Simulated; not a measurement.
input.yaml

```yaml
crystal:
  lattice:
    - [4.4514818078, 0.0, 0.0]
    - [-2.2257409039, 3.85509633, 0.0]
    - [0.0, 0.0, 2.7317511875]
  atoms:
    - { symbol: Rh, position: [1.0, 1.0, 0.0] }
    - { symbol: Rh, position: [0.3333333333, 0.6666666667, 0.5] }
    - { symbol: Rh, position: [0.6666666667, 0.3333333333, 0.5] }
hamiltonian:
  xc: pbe
  pseudopotentials:
    kind: paw
    paw:
      Rh: "pseudopotentials/Rh.paw"
basis:
  ecutwfc: 420
  fft_grid_basis: typed
kpoints:
  mp_grid: { grid: [11, 11, 16], shift: [0, 0, 0] }
magnetization:
  spin_polarized: false
scf:
  occupations: { method: fermi_dirac, width: 0.1 }
output:
  stress: true
```

Terminal output

```
Engine: dft, x86_64-unknown-linux-gnu
Pseudopotentials: kind: paw
Pseudopotential: Rh, paw, valence charge 17, recommended cutoff 420 eV (normal) 
Functional definition: PBE
  parameter kappa = 0.804
  parameter beta = 0.06672455060314922
  exchange = pbe_x(kappa = kappa, mu = beta*pi^2/3)
  correlation = pbe_c(beta = beta)
Crystal: 3 atoms, lattice volume = 46.879 Å³
Basis set: ecut = 420 eV, 939 PW (Γ)
Bands: 31, of which v1, the nominal top of the filled ones, is band 26 counted from 1 (25 counted from 0)
Symmetry: 24 space group operations
Space group: P6/mmm (ITA 191), of the structure as read, at distance tolerance 3.6e-5 Å
k-points: 144 of 1936
Non-local potential: Rh, projectors of the file, l = 0: 3, l = 1: 2, l = 2: 2, l = 3: 1
PAW form: soft (Blöchl's): semilocal exchange-correlation on the pseudo side does not see the compensation charge
PAW one-centre angular grid: Rh, 590 points (default); XC on 64 Gauss nodes
Initial density: superposition of atomic densities (neutral atoms: chi_scale 0, normalization atom), corrected by the library's trained network
Initial wavefunctions: pseudopotential atomic-orbital guess
Functional: x = pbe(κ = 0.804, μ = 0.2195149727645171), c = pbe(β = 0.06672455060314922)
SCF iter   1: F=—  HF=-19207.909285 eV  |F-HF|=—  |Δ(HF+E_count)|=         —  Δρ=7.75e-3  dr2=2.54e-2  ethr=1.77e-3  ⟨swp⟩=4.9  Hψ=14807  notcnv=0
SCF iter   2: F=—  HF=-19207.912227 eV  |F-HF|=—  |Δ(HF+E_count)|=   2.94e-3  Δρ=5.19e-3  dr2=1.78e-2  ethr=4.99e-5  ⟨swp⟩=1.6  Hψ=6385  notcnv=0
SCF iter   3: F=—  HF=-19207.912157 eV  |F-HF|=—  |Δ(HF+E_count)|=   6.98e-5  Δρ=1.41e-3  dr2=7.44e-4  ethr=3.49e-5  ⟨swp⟩=1.0  Hψ=4464  notcnv=0
SCF iter   4: F=—  HF=-19207.911975 eV  |F-HF|=—  |Δ(HF+E_count)|=   1.82e-4  Δρ=6.61e-4  dr2=1.09e-4  ethr=1.46e-6  ⟨swp⟩=2.0  Hψ=6747  notcnv=0
SCF iter   5: F=—  HF=-19207.911966 eV  |F-HF|=—  |Δ(HF+E_count)|=   8.89e-6  Δρ=2.84e-4  dr2=2.43e-5  ethr=2.14e-7  ⟨swp⟩=1.0  Hψ=4464  notcnv=0
SCF iter   6: F=—  HF=-19207.911962 eV  |F-HF|=—  |Δ(HF+E_count)|=   4.65e-6  Δρ=8.45e-5  dr2=2.32e-6  ethr=4.77e-8  ⟨swp⟩=1.2  Hψ=4810  notcnv=0
SCF iter   7: F=-19207.911961 eV  HF=-19207.911962 eV  |F-HF|=4.18e-8  |Δ(HF+E_count)|=   2.92e-7  Δρ=1.25e-5  dr2=6.18e-8  ethr=1.96e-10  ⟨swp⟩=3.0  Hψ=16950  notcnv=0
SCF 1 converged in 7 iterations: F = -19207.911961 eV  dr2 = 6.18e-8
SCF converged after 7 iterations
Free energy (F): -19207.911961 eV
Harris-Foulkes:  -19207.911962 eV  (|F-HF|=4.18e-8)
Internal energy: -19207.694734 eV  (E = F + TS)
E sigma→0 (E₀):  -19207.803348 eV
Entropy (-TS):   -0.217228 eV (-72.409 meV/atom)
Fermi energy:    18.982173 eV
--- Per-component energies (eV) ---
  E_band       = -406.836175
  E_kinetic    = 1711.483319
  E_local      = -5186.345238  (includes V_loc(G=0)·N_el)
  E_nonlocal   = 1066.194983
  E_hartree    = 1823.026821
  E_xc         = -661.505432
  E_vxc        = -829.944984  (∫ρ·V_xc dr)
  E_paw        = -10761.337762  (= ΣΔE_a)
  E_vpaw       = -814.291910  (= ΣTr[D̂ρ^β])
  E_aug_tail   = 0.002581  (compensation charges beyond the density's cutoff)
  E_ewald      = -7199.214005
  E_smearing   = -0.217228  (= −TS)
  E_closure    = 0.000000  (closes the sum)
  Σ components = -19207.911961   (vs F -19207.911961, Δ=0.00e0)
--- Stress (GPa, compression-positive) ---
      -15.144025      -0.000000       0.000000
       -0.000000     -15.144025       0.000000
        0.000000       0.000000     -14.620583
  P = ⅓ Tr σ = -14.9695 GPa (-149.695 kbar)
```

The PBE equation of state behind this (3 atoms in its input) took 15 s on one thread (processor not recorded). The program was a development build.
